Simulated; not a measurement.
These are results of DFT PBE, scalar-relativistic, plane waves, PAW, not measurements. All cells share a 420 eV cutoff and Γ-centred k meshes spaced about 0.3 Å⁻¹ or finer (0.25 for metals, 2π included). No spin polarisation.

Temperature and zero-point effects are left out.

Compare these two cells of Be2S, each relaxed at this level.

A.

```xyz
6
Lattice="4.5454 0.0000 0.0000 0.0000 4.5454 0.0000 0.0000 0.0000 5.6106" Properties=species:S:1:pos:R:3 pbc="T T T"
Be    3.1350    0.8624    4.0255
Be    1.4103    3.6830    4.0255
Be    3.6830    3.1350    4.0255
Be    0.8624    1.4103    4.0255
S     0.0000    0.0000    5.2641
S     2.2727    2.2727    5.2641
```

B.

```xyz
6
Lattice="-2.0578 2.0578 4.4615 2.0578 -2.0578 4.4615 2.0578 2.0578 -4.4615" Properties=species:S:1:pos:R:3 pbc="T T T"
Be    1.3940   -1.0289    5.5768
Be    1.0289    0.6638   -1.1154
Be    0.6638    3.0867    1.1154
Be    1.0289    1.3940    3.3461
S     0.0000    0.0000    4.4615
S     2.0578    0.0000    2.2307
```

Question: Which form is favoured at zero pressure, and by what margin per atom?

Answer: B is lower, by 41 meV/atom. A has space group P4bm (No. 100), 19.3 Å³/atom and a gap of 1.72 eV on its mesh; B has space group I-42d (No. 122), 12.6 Å³/atom and a gap of 0.28 eV. In A, around Be lie 2 S at 2.07 Å and 5 Be at 2.34–2.44 Å; S is surrounded by 4 Be at 2.07 Å. In B, around Be lie 2 S at 2.06 Å; S is surrounded by 4 Be at 2.06 Å. Both come from trial cells of a structure search, whose lowest cell (Pnma, 15.1 Å³/atom) lies 273 meV/atom below the lower of the two.

No dispersion correction is applied, so the spacing and binding between layers, chains or molecules are poorly described (P4bm), and this can change margins and order among such cells. Kohn–Sham gaps at this level usually fall short of measured ones. Small gaps are read on the mesh alone, and bands can cross between its points. Cells relaxed within their symmetry can be saddle points. Some types were kept out of the candidates beforehand, so the set may lack a known form.

B is favoured over A, but neither is the ground state: the Pnma cell lies much further below B than B lies below A. Be–S distances are almost the same in both, so the difference probably comes from how the units are connected and where the remaining electrons go. Be2S has more beryllium than the octet compound BeS, which leaves valence electrons for Be–Be bonding. In A these probably occupy states within a flat Be net capped by S on one side only. B links distorted SBe4 tetrahedra in three dimensions, and its coordinates also contain Be–Be contacts, slightly longer than those in A. The wider gap of A therefore doesn't signal greater stability. Nor does density alone set the order, since Pnma is less dense than B yet far lower in energy. Between A and B, compression should further favour the denser B. The comparison doesn't show whether any of these cells would survive decomposition into BeS and beryllium metal.

Timing: 3 of the runs behind this (PBE cell relaxation; inputs of 6 to 12 atoms) took 59 s to 4 min of wall time each, on one thread of Intel Xeon at 2.7 GHz. Launch command: `dft run input.yaml --threads 1 --pin off --max-ram 2560MiB --backend cpu --events-out ev --progress --plain --runs-dir out`. The hosts were shared with other jobs. The program was a development build.
